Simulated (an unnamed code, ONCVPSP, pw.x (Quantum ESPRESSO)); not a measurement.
**Equation-of-state test of one ONCV potential (silicon)**

| Quantity | Value |
| --- | --- |
| Element | Si (Z = 14) |
| Generator | ONCVPSP 4.0.1.1 (patched build) |
| Type | optimised norm-conserving Vanderbilt (ONCV) |
| Functional | PBE |
| Relativity | scalar-relativistic |
| Frozen core | [Ne] |
| Valence charge | 4 |
| Reference configuration | 3s2 3p2 |
| Partial waves | 3s: rc 1.95 bohr, ncon 4, nbas 8, qcut 2.8 1/bohr, 2 projectors, debl 0.7 Ha; 3p: rc 1.95 bohr, ncon 4, nbas 9, qcut 5 1/bohr, 2 projectors, debl 0.9 Ha; d scattering state at 0.25 Ha: rc 1.80 bohr, ncon 4, nbas 9, qcut 6.4 1/bohr, 2 projectors, debl 3.7 Ha |
| Local potential | polynomial inside 1.55 bohr (lpopt 5, dvloc0 2 Ha) |
| Core correction | polynomial model core, fcfact 0.15 |

Atomic tests: cutoffs needed: 23 Ha and 44 Ha (the cutoffs (Ha) at which the residual kinetic energy of the hardest occupied pseudo-wave falls to 1 and 0.1 mHa per electron); ghost test: no bound ghost flagged; no localised positive-energy state flagged; largest excitation error: +52 meV (all-electron minus pseudo) for 3s1 3p0, out of 4 test configurations.

Crystal test: diamond Si in pw.x 7.5, no spin, 8³ k-points, Fermi–Dirac smearing 0.01 Ry, cutoffs 105/420 Ry. The reference is all-electron LAPW (unnamed code) with the same functional, mesh and smearing; V0 and B0 come from Birch–Murnaghan fits to the pressures at five volumes. Errors are pseudo minus all-electron; Δ is the rms difference of the E(V) curves that follow from these fits, minima aligned, over ±6 % about the mean V0. Mesh and smearing are coarse, so the numbers serve the comparison and aren't converged zero-temperature values; the lattice is a test structure that the element need not adopt.

```csv
V (Å³/atom),P all-electron (GPa),P pseudo (GPa)
19.440,5.01,4.59
19.951,2.31,1.95
20.463,-0.05,-0.36
20.975,-2.12,-2.39
21.486,-3.93,-4.16
```

All-electron: a0 = 5.469 Å (V0 = 20.45 Å³/atom), B0 = 88.5 GPa.

Pseudopotential: mean pressure error (GPa): -0.32; a0 (Å): 5.463; a0 error (%): -0.12; B0 error (%): -0.5; Δ (meV/atom): 1.4.

Question: At the middle volume, how do free energy and pressure move when the wave cutoff is lowered (ecutrho kept at four times it)?

Answer:

| cutoff (Ry) | shift of F (meV/atom) | shift of P (GPa) |
| --- | --- | --- |
| 47 | +46.7 | -0.35 |
| 63 | +39.4 | -0.13 |
| 84 | +9.4 | -0.49 |

The run at the middle volume (29 k-points, 7 iterations) took about 13 s on one core of a shared host (Intel(R) Xeon(R) 6975P-C, 192 threads, 1512 GiB, load 48).
